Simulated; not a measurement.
An input:

```yaml
crystal:
  lattice:
    - [-2.1145528758, 2.1145528758, 2.1145528758]
    - [2.1145528758, -2.1145528758, 2.1145528758]
    - [2.1145528758, 2.1145528758, -2.1145528758]
  atoms:
    - { symbol: Na, position: [0.0, 0.0, 0.0] }
hamiltonian:
  xc: rpbe
  pseudopotentials:
    kind: paw
    paw:
      Na: "pseudopotentials/Na.paw"
basis:
  ecutwfc: 420
  fft_grid_basis: typed
kpoints:
  mp_grid: { grid: [17, 17, 17], shift: [0, 0, 0] }
magnetization:
  spin_polarized: false
scf:
  occupations: { method: fermi_dirac, width: 0.1 }
output:
  stress: true
```

Output

```
Engine: dft, aarch64-unknown-linux-gnu
Pseudopotentials: kind: paw
Pseudopotential: Na, paw, valence charge 9, recommended cutoff 420 eV (normal) 
Functional definition: RPBE
  parameter kappa = 0.804
  parameter beta = 0.06672455060314922
  exchange = rpbe_x(kappa = kappa, mu = beta*pi^2/3)
  correlation = pbe_c(beta = beta)
Crystal: 1 atoms, lattice volume = 37.819 Å³
Basis set: ecut = 420 eV, 683 PW (Γ)
Bands: 9, of which v1, the nominal top of the filled ones, is band 5 counted from 1 (4 counted from 0)
Symmetry: 48 space group operations
Space group: Im-3m (ITA 229), of the structure as read, at distance tolerance 3.4e-5 Å
k-points: 165 of 4913
Non-local potential: Na, projectors of the file, l = 0: 3, l = 1: 2, l = 2: 1
PAW form: soft (Blöchl's): semilocal exchange-correlation on the pseudo side does not see the compensation charge
PAW frozen core: Na, regenerated for the run's functional, and the local potential with it (the file was generated under x = pbe(κ = 0.804, μ = 0.2195149727645171), c = pbe(β = 0.06672455060314922))
PAW one-centre angular grid: Na, 110 points (default); XC on 64 Gauss nodes
Initial density: superposition of atomic densities (neutral atoms: chi_scale 0, normalization atom), corrected by the library's trained network
Initial wavefunctions: pseudopotential atomic-orbital guess
Functional: x = rpbe, c = pbe(β = 0.06672455060314922)
SCF iter   1: F=—  HF=-1489.111560 eV  |F-HF|=—  |Δ(HF+E_count)|=         —  Δρ=2.19e-3  dr2=8.40e-4  ethr=1.77e-3  ⟨swp⟩=4.9  Hψ=9468  notcnv=0
SCF iter   2: F=—  HF=-1489.111130 eV  |F-HF|=—  |Δ(HF+E_count)|=   4.30e-4  Δρ=5.82e-4  dr2=9.37e-5  ethr=9.34e-6  ⟨swp⟩=2.1  Hψ=3541  notcnv=0
SCF iter   3: F=—  HF=-1489.111185 eV  |F-HF|=—  |Δ(HF+E_count)|=   5.53e-5  Δρ=2.70e-4  dr2=2.60e-5  ethr=1.04e-6  ⟨swp⟩=1.5  Hψ=1717  notcnv=0
SCF iter   4: F=—  HF=-1489.111206 eV  |F-HF|=—  |Δ(HF+E_count)|=   2.06e-5  Δρ=5.06e-5  dr2=1.60e-6  ethr=2.89e-7  ⟨swp⟩=1.5  Hψ=1568  notcnv=0
iter 5 did not close the SCF: its close was put off for the readings that it lacked (scf_convergence_deferred on its scf_iter line)
SCF iter   5: F=-1489.111206 eV  HF=-1489.111206 eV  |F-HF|=4.64e-9  |Δ(HF+E_count)|=   9.45e-8  Δρ=1.30e-5  dr2=3.47e-8  ethr=1.78e-8  ⟨swp⟩=2.6  Hψ=2230  notcnv=0
SCF iter   6: F=-1489.111206 eV  HF=-1489.111206 eV  |F-HF|=1.33e-9  |Δ(HF+E_count)|=  7.45e-10  Δρ=1.68e-6  dr2=3.99e-10  ethr=3.86e-10  ⟨swp⟩=2.0  Hψ=5130  notcnv=0
SCF 1 converged in 6 iterations: F = -1489.111206 eV  dr2 = 3.99e-10
SCF converged after 6 iterations
Free energy (F): -1489.111206 eV
Harris-Foulkes:  -1489.111206 eV  (|F-HF|=1.33e-9)
Internal energy: -1489.095042 eV  (E = F + TS)
E sigma→0 (E₀):  -1489.103124 eV
Entropy (-TS):   -0.016164 eV (-16.164 meV/atom)
Fermi energy:    1.769769 eV
--- Per-component energies (eV) ---
  E_band       = -241.165037
  E_kinetic    = 120.213215
  E_local      = -1448.695258  (includes V_loc(G=0)·N_el)
  E_nonlocal   = 114.745954
  E_hartree    = 530.641025
  E_xc         = -38.735533
  E_vxc        = -49.422027  (∫ρ·V_xc dr)
  E_paw        = -265.396015  (= ΣΔE_a)
  E_vpaw       = -39.288789  (= ΣTr[D̂ρ^β])
  E_aug_tail   = -0.000039  (compensation charges beyond the density's cutoff)
  E_ewald      = -501.843373
  E_core_change = -0.025019  (= ΣΔE_core)
  E_smearing   = -0.016164  (= −TS)
  E_closure    = -0.000000  (closes the sum)
  Σ components = -1489.111206   (vs F -1489.111206, Δ=0.00e0)
--- Stress (GPa, compression-positive) ---
        0.331289      -0.000000      -0.000000
       -0.000000       0.331289       0.000000
       -0.000000      -0.000000       0.331289
  P = ⅓ Tr σ = 0.3313 GPa (3.313 kbar)
```

Run time: a run of the RPBE equation of state behind this needed 1.2 s (wall time) on 4 threads (processor not recorded). The program was a development build.
